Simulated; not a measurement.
Computed with DFT PBE, scalar-relativistic, plane waves, PAW. Settings: cutoff 420 eV, Γ-centred meshes spaced at most about 0.3 Å⁻¹, and about 0.25 Å⁻¹ or finer for metals (2π included), Gaussian smearing. No spin polarisation.

Temperature and zero-point effects are left out.

Two forms of SiSe4 were relaxed alike.

A.

```xyz
5
Lattice="-3.1614 3.1614 3.1614 3.1614 -3.1614 3.1614 3.1614 3.1614 -3.1614" Properties=species:S:1:pos:R:3 pbc="T T T"
Si    0.0000    0.0000    0.0000
Se    1.3377    1.3377    1.3377
Se   -1.8238    1.8238    1.8238
Se    1.8238    1.8238   -1.8238
Se    1.8238   -1.8238    1.8238
```

B.

```xyz
5
Lattice="3.7403 -4.3159 0.0000 3.7403 4.3159 0.0000 0.0000 0.0000 3.3828" Properties=species:S:1:pos:R:3 pbc="T T T"
Si    0.0000    0.0000    0.0000
Se    5.7198    0.0000    1.6914
Se    1.7609    0.0000    1.6914
Se    3.7403   -1.9156    0.0000
Se    3.7403    1.9156    0.0000
```

**Question.** Which would you expect to be lower, and how large is the difference?

**Answer.** They are level within the accuracy (under 1 meV/atom apart). A has space group I-43m (No. 217), 25.3 Å³/atom and no gap on its mesh; B has space group Cmmm (No. 65), 21.8 Å³/atom and no gap. Counting Se atoms around Si (those within 1.25 times the shortest such distance or 1.15 times the sum of covalent radii, 1.27 where that leaves under three), A has Si 4 and B has Si 6. Even the lower one lies +0.22 eV/atom against the reference forms of the elements (uncorrected), so neither is stable at this level. Both come from invented guesses.

The k mesh leaves some 4 meV/atom of noise in the energy of each metallic cell. No dispersion correction is applied, so the spacing and binding between layers, chains or molecules are poorly described (I-43m, Cmmm), and this can change margins and order among such cells. Cells relaxed within their symmetry can be saddle points.
